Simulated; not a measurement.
SnS (rocksalt) was relaxed with r2SCAN, strained in 3 ways (changes of length per length), its atoms relaxed again with r2SCAN, and run with r2SCAN. Spin-unpolarised throughout. Whether this structure exists isn't addressed.

Xy shear, engineering strain (angle) -5.23 %. Input:
```yaml
crystal:
  lattice:
    - [-0.0759282299, 2.9035651988, 2.9035651988]
    - [2.9035651988, -0.0759282299, 2.9035651988]
    - [2.8276369688, 2.8276369688, 0.0]
  atoms:
    - { symbol: Sn, position: [0.0, 0.0, 0.0] }
    - { symbol: S, position: [0.5, 0.5, 0.5] }
kpoints:
  mp_grid: { grid: [8, 8, 8] }
  band_path:
    path:
      - [0.0, 0.0, 0.0]
      - [0.5, 0.0, 0.5]
      - [0.625, 0.25, 0.625]
      - [0.375, 0.375, 0.75]
      - [0.5, 0.5, 0.5]
      - [0.5, 0.25, 0.75]
      - [0.5, 0.475, 0.525]
    npoints: 1
hamiltonian:
  xc: r2scan
scf:
  occupations: { method: fermi_dirac, width: 0.02 }
  n_extra_bands: 4
output:
  forces: true
  stress: true
  eigenvalues: true
```

Main results, then levels in eV from the Fermi energy at the points of the path (names of the unstrained zone, bands numbered from 0):
```
Crystal: 2 atoms, lattice volume = 48.925 Å³
Basis set: ecut = 500 eV, 1259 PW (Γ)
Symmetry: 8 space group operations
Space group: Immm (ITA 71)
k-points: 95 of 512
Free energy (F): -6945.233923 eV
Fermi energy:    9.027742 eV
--- Stress (GPa, compression-positive) ---
       -0.010805       1.091037       0.000000
        1.091037      -0.010805       0.000000
        0.000000       0.000000      -0.070626
  P = ⅓ Tr σ = -0.0307 GPa (-0.307 kbar)
```
```tsv
point	band_7	band_8	band_9	band_10	band_11	band_12
Γ	-3.493	-3.297	-3.069	4.608	4.611	4.694
X	-6.422	-4.689	-4.686	2.836	5.020	5.344
U	-6.139	-4.201	-3.117	2.863	3.402	4.840
K	-6.128	-4.425	-3.214	2.785	3.371	4.837
L	-3.181	-3.069	-0.429	0.147	0.871	1.048
W	-5.772	-5.756	-1.626	1.427	4.287	4.331
(1/2,0.475,0.525)	-3.263	-3.151	-0.338	-0.164	0.972	1.388
```

r2SCAN gives no gap: the lowest nominally empty band dips 0.05 eV below the top of the last filled one (its bottom at k = (1/2, 0.475, 0.525), the top at L (0, -1/2, 0)), so the cell is a metal or semimetal at this level. The mean stress is close to zero (-0.03 GPa).

Uniaxial -2.92 % along [111], other directions held. These blocks change:
```yaml
crystal:
  lattice:
    - [-0.0565227359, 2.8470424629, 2.8470424629]
    - [2.8470424629, -0.0565227359, 2.8470424629]
    - [2.8470424629, 2.8470424629, -0.0565227359]
  atoms:
    - { symbol: Sn, position: [0.0, 0.0, 0.0] }
    - { symbol: S, position: [0.5, 0.5, 0.5] }
scf:
  occupations: { method: fixed }
  n_extra_bands: 4
```

```
Crystal: 2 atoms, lattice volume = 47.529 Å³
Basis set: ecut = 500 eV, 1235 PW (Γ)
Symmetry: 12 space group operations
Space group: R-3m (ITA 166)
k-points: 65 of 512
Free energy (F): -6945.231346 eV
Fermi energy:    9.227259 eV
--- Stress (GPa, compression-positive) ---
        1.801065       0.383364       0.383364
        0.383364       1.801065       0.383364
        0.383364       0.383364       1.801065
  P = ⅓ Tr σ = 1.8011 GPa (18.011 kbar)
```
```tsv
point	band_7	band_8	band_9	band_10	band_11	band_12
Γ	-3.258	-3.258	-3.018	4.956	5.008	5.008
X	-6.212	-4.735	-4.524	2.950	5.585	5.746
U	-6.128	-4.217	-2.980	3.107	3.703	5.160
K	-6.128	-4.217	-2.980	3.107	3.703	5.160
L	-3.020	-3.020	-0.226	0.480	1.106	1.106
W	-5.757	-5.743	-1.391	1.700	4.483	4.626
(1/2,0.475,0.525)	-3.153	-3.058	-0.103	0.086	1.170	1.549
```

r2SCAN gives an indirect gap of 0.09 eV, from L (0, 0, -1/2) to k = (1/2, 0.475, 0.525); the least direct gap is 0.19 eV at k = (1/2, 0.475, 0.525). (Strain can split the valleys, and only one was followed off the mesh: the true gap may be a little smaller.) With the atoms held, the mean pressure is +1.80 GPa (compression positive).

**Question.** Epitaxial -3.57 % in the plane normal to [111], free normal strain +3.81 % gives these blocks instead:
```yaml
crystal:
  lattice:
    - [0.1429010019, 2.942808923, 2.942808923]
    - [2.942808923, 0.1429010019, 2.942808923]
    - [2.942808923, 2.942808923, 0.1429010019]
  atoms:
    - { symbol: Sn, position: [0.0, 0.0, 0.0] }
    - { symbol: S, position: [0.5, 0.5, 0.5] }
```
What comes out?

**Answer.**
```
Crystal: 2 atoms, lattice volume = 47.260 Å³
Basis set: ecut = 500 eV, 1219 PW (Γ)
Symmetry: 12 space group operations
Space group: R-3m (ITA 166)
k-points: 65 of 512
Free energy (F): -6945.209299 eV
Fermi energy:    9.521564 eV
--- Stress (GPa, compression-positive) ---
        2.036268      -1.017023      -1.017023
       -1.017023       2.036268      -1.017023
       -1.017023      -1.017023       2.036268
  P = ⅓ Tr σ = 2.0363 GPa (20.363 kbar)
```
```tsv
point	band_7	band_8	band_9	band_10	band_11	band_12
Γ	-3.833	-3.175	-3.175	4.795	4.795	4.876
X	-6.433	-5.108	-4.592	2.756	5.121	5.459
U	-6.380	-4.120	-3.095	2.990	3.622	4.843
K	-6.380	-4.120	-3.095	2.990	3.622	4.843
L	-2.920	-2.920	0.223	0.776	1.537	1.537
W	-5.981	-5.969	-1.614	1.439	4.156	4.576
(1/2,0.475,0.525)	-3.060	-2.957	0.351	0.412	1.594	1.919
```
With r2SCAN the bands overlap by 0.30 eV (counted from 1, band 10 peaks at k = (1/2, 0.475, 0.525) and band 11 bottoms out at k = (0, 1/8, -3/8)): no gap. With the atoms held, the mean pressure is +2.04 GPa (compression positive).

Spin-orbit coupling is left out, which matters wherever the heavy atoms make up the band edges.

Timing: 3 timed runs behind this (r2SCAN single point; inputs of 2 atoms) took 2.3 to 3.8 s of wall time each, on 4 threads (processor not recorded). The program was a development build.
